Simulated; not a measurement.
## rocksalt-structured ScBi

Level of theory: DFT, PBEsol, scalar-relativistic, no spin polarisation; plane waves to 420 eV with PAW datasets, 10×10×10 k-mesh, Gaussian smearing of 0.05 eV. The datasets are the program's generated set soft_2.

```cif
data_structure
_symmetry_space_group_name_H-M 'P 1'
_symmetry_Int_Tables_number 1
_cell_length_a 4.1996
_cell_length_b 4.1996
_cell_length_c 4.1996
_cell_angle_alpha 60.000
_cell_angle_beta 60.000
_cell_angle_gamma 60.000
_cell_volume 52.37
loop_
_atom_site_label
_atom_site_type_symbol
_atom_site_fract_x
_atom_site_fract_y
_atom_site_fract_z
_atom_site_occupancy
Sc1 Sc 0.50000 0.50000 0.50000 1
Bi1 Bi 0.00000 0.00000 0.00000 1
```

This is a trial structure made by placing the elements on a prototype's sites, so it needn't be the stable form.

Task: Which orbitals carry the states at the Fermi level, and how many states are there?

Result: Within 0.1 eV of it: Sc 3d 72 %, Bi 6p 27 % (shares among the projected shells). The density of states at the Fermi level is about 0.39 states/eV per cell, averaged over 0.3 eV.

Density of states (tetrahedra, averaged over 0.3 eV; states/eV per cell of 2 atoms; energy in eV from the Fermi level; projections on Löwdin-orthogonalised atomic orbitals, summed over sites):

| E | total | Sc 3d | Bi 6p | Sc 4s | Bi 6s | Sc 3p |
| --- | --- | --- | --- | --- | --- | --- |
| -4.90 | 0.00 | 0.00 | 0.00 | 0.00 | 0.00 | 0.00 |
| -4.60 | 0.27 | 0.04 | 0.17 | 0.05 | 0.00 | 0.00 |
| -4.30 | 0.58 | 0.09 | 0.38 | 0.10 | 0.01 | 0.00 |
| -4.00 | 1.01 | 0.15 | 0.67 | 0.15 | 0.02 | 0.00 |
| -3.70 | 2.45 | 0.30 | 1.81 | 0.24 | 0.05 | 0.02 |
| -3.40 | 1.07 | 0.15 | 0.77 | 0.09 | 0.03 | 0.01 |
| -3.10 | 0.56 | 0.10 | 0.38 | 0.04 | 0.03 | 0.00 |
| -2.80 | 1.03 | 0.20 | 0.74 | 0.04 | 0.02 | 0.01 |
| -2.50 | 1.22 | 0.29 | 0.85 | 0.03 | 0.02 | 0.01 |
| -2.20 | 1.41 | 0.40 | 0.93 | 0.03 | 0.01 | 0.01 |
| -1.90 | 1.90 | 0.64 | 1.17 | 0.04 | 0.01 | 0.01 |
| -1.60 | 3.90 | 1.62 | 2.19 | 0.03 | 0.01 | 0.01 |
| -1.30 | 2.12 | 0.79 | 1.27 | 0.01 | 0.01 | 0.01 |
| -1.00 | 1.22 | 0.46 | 0.73 | 0.00 | 0.01 | 0.01 |
| -0.70 | 0.61 | 0.27 | 0.32 | 0.00 | 0.00 | 0.00 |
| -0.40 | 0.37 | 0.19 | 0.16 | 0.00 | 0.00 | 0.00 |
| -0.10 | 0.36 | 0.24 | 0.11 | 0.00 | 0.00 | 0.00 |
| 0.20 | 0.50 | 0.38 | 0.09 | 0.00 | 0.00 | 0.00 |
| 0.50 | 0.84 | 0.69 | 0.10 | 0.01 | 0.00 | 0.00 |
| 0.80 | 1.56 | 1.37 | 0.11 | 0.03 | 0.01 | 0.00 |
| 1.10 | 2.32 | 2.10 | 0.10 | 0.05 | 0.01 | 0.00 |
| 1.40 | 3.77 | 3.43 | 0.13 | 0.09 | 0.04 | 0.00 |
| 1.70 | 6.68 | 6.03 | 0.24 | 0.24 | 0.07 | 0.00 |
| 2.00 | 5.07 | 4.28 | 0.30 | 0.33 | 0.08 | 0.00 |
| 2.30 | 2.64 | 1.89 | 0.50 | 0.13 | 0.05 | 0.00 |
| 2.60 | 2.44 | 1.64 | 0.47 | 0.12 | 0.11 | 0.00 |
| 2.90 | 2.03 | 1.26 | 0.48 | 0.06 | 0.10 | 0.00 |
| 3.20 | 1.74 | 0.91 | 0.47 | 0.07 | 0.07 | 0.00 |
| 3.50 | 1.45 | 0.59 | 0.39 | 0.10 | 0.05 | 0.00 |
| 3.80 | 1.03 | 0.37 | 0.30 | 0.12 | 0.03 | 0.00 |
| 4.10 | 0.93 | 0.28 | 0.27 | 0.13 | 0.03 | 0.00 |

Formal charges Sc³⁺, Bi³⁻ balance and leave closed shells on every ion, yet the run finds no gap: the anions' valence bands overlap the cations' empty bands by 1.2 eV on the mesh. A better functional would shrink the overlap, but with one this large it would likely leave a semimetal or metal.

For elements this heavy, spin–orbit coupling would shift levels and gaps; it isn't included here.

Timing: the PBEsol single point behind this (2 atoms in its input) took 3 s on 4 threads (processor not recorded). The command was `dft run input.yaml --threads 4 --pin off --max-ram 4096MiB --backend cpu --events-out ev --progress --plain --runs-dir out`. The program was a development build.
